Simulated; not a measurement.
Method: DFT PBE, scalar-relativistic, plane waves, PAW. Several structures of Hf2Bi2O were relaxed, and the powder pattern of one of them was computed from 10° to 70° in 2θ (λ = 1.5406 Å; lines under 1 % are left out).

Cu Kα1 powder pattern (kinematic, no thermal factors).
2θ (°) (relative intensity): 13.05 (100), 19.33 (16), 23.40 (16), 26.28 (1), 32.83 (83), 33.81 (90), 36.39 (54), 39.24 (3), 41.52 (3), 43.32 (2), 44.68 (27), 47.84 (30), 52.74 (2), 53.25 (3), 54.09 (6), 54.58 (3), 57.19 (13), 59.87 (31), 60.48 (18), 62.17 (12), 65.33 (19), 68.11 (15), 69.27 (3)

Task: Which structure gives it?
A.

```
Hf Bi O
1.0
     5.29800    0.00000    0.00000
    -2.64900    4.58821    0.00000
     0.00000    0.00000    6.77633
Hf Bi O
2 2 1
Cartesian
  0.0000 0.0000 5.3192
  0.0000 0.0000 1.4571
  0.0000 3.0588 0.0000
  2.6490 1.5294 0.0000
  0.0000 0.0000 3.3882
```

B.

```
Hf Bi O
1.0
     3.47821    0.00000    0.00000
    -1.73910    3.01221    0.00000
     0.00000    0.00000   10.83675
Hf Bi O
2 2 1
Direct
  0.33333 0.66667 0.89521
  0.66667 0.33333 0.10479
  0.33333 0.66667 0.32441
  0.66667 0.33333 0.67559
  0.00000 0.00000 0.00000
```

C.

```
Hf Bi O
1.0
     3.78266    0.00000    0.00000
     0.00000    3.78266    0.00000
     0.00000    0.00000    7.68528
Hf Bi O
2 2 1
Direct
  0.00000 0.00000 0.26197
  0.00000 0.00000 0.73803
  0.50000 0.50000 0.00000
  0.50000 0.50000 0.50000
  0.00000 0.00000 0.00000
```

Result: A. Its strongest line, at 2θ = 13.05°, has d = λ/(2 sin θ) = 6.777 Å and is the (0 0 1) reflection of the conventional P6/mmm cell with a = 5.298 Å, c = 6.776 Å. The others have their strongest lines at 34.0° (B); 33.2° (C).

The cells needn't be stable.
